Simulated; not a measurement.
What internal relaxation does to the elastic constants of AlGaAsN

Theory: DFT PBEsol, scalar-relativistic, plane waves, PAW. Cutoff 420 eV, 12×12×8 k-points (Γ-centred), Fermi-Dirac smearing of 0.15 eV. No spin polarisation.

The cell, relaxed at this level:
```
CELL_PARAMETERS angstrom
3.61115 0.00000 0.00000
0.00000 3.50874 0.00000
0.00000 0.00000 5.05153
ATOMIC_POSITIONS crystal
Al 0.50000 0.50000 0.56499
Ga 0.00000 0.00000 0.94138
As 0.00000 0.50000 0.25515
N 0.50000 0.00000 0.73848
```

The cell was built by swapping an element in a database structure (itself possibly hypothetical) and relaxing; it need not be the stable form of this composition. In a metal, frequencies and elastic constants depend on the k mesh and the smearing, soft modes and shear constants most.

Clamped-ion constants (GPa, Voigt order; atoms follow the strain homogeneously):
C11 = 188.3, C12 = 39.8, C13 = 76.5, C22 = 225.5, C23 = 99.9, C33 = 150.0, C44 = 108.5, C55 = 102.4, C66 = 45.3 GPa; the others vanish.

Q: What are the constants once the atoms relax in each strained cell?

A:
C11 = 150.3, C12 = 84.5, C13 = 77.6, C22 = 165.7, C23 = 96.7, C33 = 143.3, C44 = 70.7, C55 = 67.3, C66 = 45.3 GPa; the others vanish.
The Voigt shear modulus goes from 74.4 to 50.0 GPa and the Voigt bulk modulus from 110.7 to 108.6 GPa. Relaxation subtracts ΛᵀK⁻¹Λ/V, with Λ the forces that a strain puts on the atoms and K the zone-centre force constants. At a stable cell this can only lower the diagonal constants, and it acts only for strains that share their symmetry with an optical mode; elsewhere, and where the coupling is weak, the constants hardly move.

Cost: 2 runs of about 98 core-minutes in all, on Intel Xeon 6975P-C (Granite Rapids), Intel Xeon Processor @ 2.50GHz (Skylake/Cascade Lake) (shared hosts).